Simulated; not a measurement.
## LiAlO$_{2}$ (R-3m): G0W0 and the treatment of frequencies and band sums

```cif
data_structure
_symmetry_space_group_name_H-M 'P 1'
_symmetry_Int_Tables_number 1
_cell_length_a 4.8267
_cell_length_b 4.8267
_cell_length_c 4.8267
_cell_angle_alpha 32.509
_cell_angle_beta 32.509
_cell_angle_gamma 32.509
_cell_volume 28.88
loop_
_atom_site_label
_atom_site_type_symbol
_atom_site_fract_x
_atom_site_fract_y
_atom_site_fract_z
_atom_site_occupancy
Al1 Al 0.00000 0.00000 0.00000 1
Li1 Li 0.50000 0.50000 0.50000 1
O1 O 0.25000 0.25000 0.25000 1
O2 O 0.75000 0.75000 0.75000 1
```

Held fixed:

```yaml
orbitals: PBE
datasets: hard PAW set made for 700 eV
k_mesh: 4×4×4
response_cutoff: 200 eV
wave_cutoff: 700 eV
```

The gap is read direct at Γ, linearised, between the Kohn-Sham band edges among the points solved. The direct gap is read between the top filled and lowest empty Kohn-Sham band at Γ. Runs with cut sums weigh the q → 0 term analytically. The completed-sum build treats it its own way, which on a coarse mesh shifts the gap as well.

Q: Taking contour deformation, sums cut at 186 empty bands as the reference, which of the others (plasmon pole fitted at 27.64i eV, sums cut at 186 empty bands; contour deformation, 76 empty bands and completed sums (trial build, its own q → 0 term)) gives the gap farthest from it?

A: Farthest from contour deformation, sums cut at 186 empty bands in the G0W0 gap: contour deformation, 76 empty bands and completed sums (trial build, its own q → 0 term) (+0.20 eV). The nearest differs by 0.056 eV.

| treatment | KS gap (eV) | G0W0 gap (eV) | direct at Γ (eV) |
| --- | --- | --- | --- |
| contour deformation, sums cut at 186 empty bands | 6.71 | 9.63 | 9.63 |
| plasmon pole fitted at 27.64i eV, sums cut at 186 empty bands | 6.71 | 9.58 | 9.58 |
| contour deformation, 76 empty bands and completed sums (trial build, its own q → 0 term) | 6.71 | 9.83 | 9.83 |

The cell is a model at fixed atoms and needn't be the relaxed known crystal. The mesh is coarse, so these are values at the stated settings, not converged ones. Band sums or response are cut, so the gap isn't at its basis limit. The gap is read on the mesh, and the crystal's band edges can lie off it.
